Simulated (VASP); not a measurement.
# Cu: band structure

Cu, Fm-3m (no. 225), 1 atom in the cell. PBEsol; PAW potentials Cu (PBE set).

What the run is for: bands; Route: KPOINTS_OPT.

## Input

INCAR:
```
GGA = PS ; ISMEAR = 1
SIGMA = 0.05 ; LWAVE = F
LCHARG = F ; NBANDS = 30
PREC = Accurate ; LASPH = T
LREAL = F ; ALGO = Normal
EDIFF = 1E-7 ; NELM = 120
GGA_COMPAT = F ; ENCUT = 590
LMAXMIX = 6
```

KPOINTS:
```
Automatic mesh
0
Gamma
  21 21 21
  0 0 0
```

KPOINTS_OPT:
```
path GXWKGLUWLK,UX
12
line-mode
reciprocal
 0.0000000000  0.0000000000  0.0000000000  G
 0.5000000000  0.0000000000  0.5000000000  X

 0.5000000000  0.0000000000  0.5000000000  X
 0.5000000000  0.2500000000  0.7500000000  W

 0.5000000000  0.2500000000  0.7500000000  W
 0.3750000000  0.3750000000  0.7500000000  K

 0.3750000000  0.3750000000  0.7500000000  K
 0.0000000000  0.0000000000  0.0000000000  G

 0.0000000000  0.0000000000  0.0000000000  G
 0.5000000000  0.5000000000  0.5000000000  L

 0.5000000000  0.5000000000  0.5000000000  L
 0.6250000000  0.2500000000  0.6250000000  U

 0.6250000000  0.2500000000  0.6250000000  U
 0.5000000000  0.2500000000  0.7500000000  W

 0.5000000000  0.2500000000  0.7500000000  W
 0.5000000000  0.5000000000  0.5000000000  L

 0.5000000000  0.5000000000  0.5000000000  L
 0.3750000000  0.3750000000  0.7500000000  K

 0.6250000000  0.2500000000  0.6250000000  U
 0.5000000000  0.0000000000  0.5000000000  X
```

POSCAR:
```
Cu
1.0
    0.0000000000      1.8075000000      1.8075000000
    1.8075000000      0.0000000000      1.8075000000
    1.8075000000      1.8075000000      0.0000000000
Cu
1
Direct
    0.0000000000      0.0000000000      0.0000000000
```

Commands:
```
cat potpaw_PBE.64/Cu/POTCAR > POTCAR
mpirun -np 1 vasp_std > vasp.out
```

## Result

- Smallest gap over path and mesh (eV): 0.000
- Fermi level (eV): 7.436

VASP 6.6.1 took 96 s on 1 core (Intel Xeon Platinum 8259CL @ 2.50GHz (Skylake/Cascade Lake)), a shared host.
